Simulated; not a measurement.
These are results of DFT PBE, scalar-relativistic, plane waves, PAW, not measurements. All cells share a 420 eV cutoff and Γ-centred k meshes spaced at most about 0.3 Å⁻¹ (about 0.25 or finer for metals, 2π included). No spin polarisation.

Each guess is relaxed in cell and atoms at zero pressure, on a coarse mesh first where it starts far from rest and then on a converged one. The steps can't lower the symmetry of the start, but it can rise. Energies are static (0 K, no zero-point motion).

Two unrelaxed guesses for Si2As:

A.

```
CELL_PARAMETERS angstrom
6.00650 0.00000 0.00000
0.00000 6.00650 0.00000
0.00000 0.00000 2.38055
ATOMIC_POSITIONS crystal
Si 0.86318 0.63682 0.00000
Si 0.13682 0.36318 0.00000
Si 0.63682 0.13682 0.00000
Si 0.36318 0.86318 0.00000
As 0.50000 0.50000 0.00000
As 0.00000 0.00000 0.00000
```

B.

```
CELL_PARAMETERS angstrom
1.73459 1.00147 4.44848
-1.73459 1.00147 4.44848
0.00000 -2.00293 4.44848
ATOMIC_POSITIONS crystal
Si 0.41606 0.41606 0.41606
Si 0.58394 0.58394 0.58394
As 0.00000 0.00000 0.00000
```

**Question.** Where do they end, and which end is lower?

**Answer.** A ends lower, by 172 meV/atom. A: P4/mbm at 14.3 Å³/atom → P4/mbm at 18.7 Å³/atom; B: R-3m at 15.5 Å³/atom → R-3m at 20.4 Å³/atom. Counting As atoms around Si (those within 1.25 times the shortest such distance or 1.15 times the sum of covalent radii), the end of A has Si 2 and the end of B has Si 3. The end of A holds Si–Si chains (shortest 2.41 Å) and As–As chains (shortest 2.54 Å); the end of B holds Si–Si pairs (shortest 2.34 Å). End of A. Conventional cell: a = 6.651 Å, c = 2.539 Å. Si is surrounded by 3 Si at 2.41–2.54 Å and 2 As at 2.62 Å; As has 2 As at 2.54 Å and 4 Si at 2.62 Å. End of B. Conventional cell: a = 3.661 Å, c = 15.777 Å. Si is surrounded by 1 Si at 2.34 Å and 3 As at 2.57 Å; As is surrounded by 6 Si at 2.57 Å.

Ends held by symmetry can be saddle points. Neither end is the lowest form computed: that has space group I4_1/amd (No. 141) and lies 78 meV/atom below the better end. Even the lowest of the cells shown lies +0.33 eV/atom against the elements. In R-3m an odd number of electrons in the primitive cell allows no gap without spin; a larger cell or a magnetic state could open one. Some types were kept out of the candidates beforehand, so the set may lack a known form.
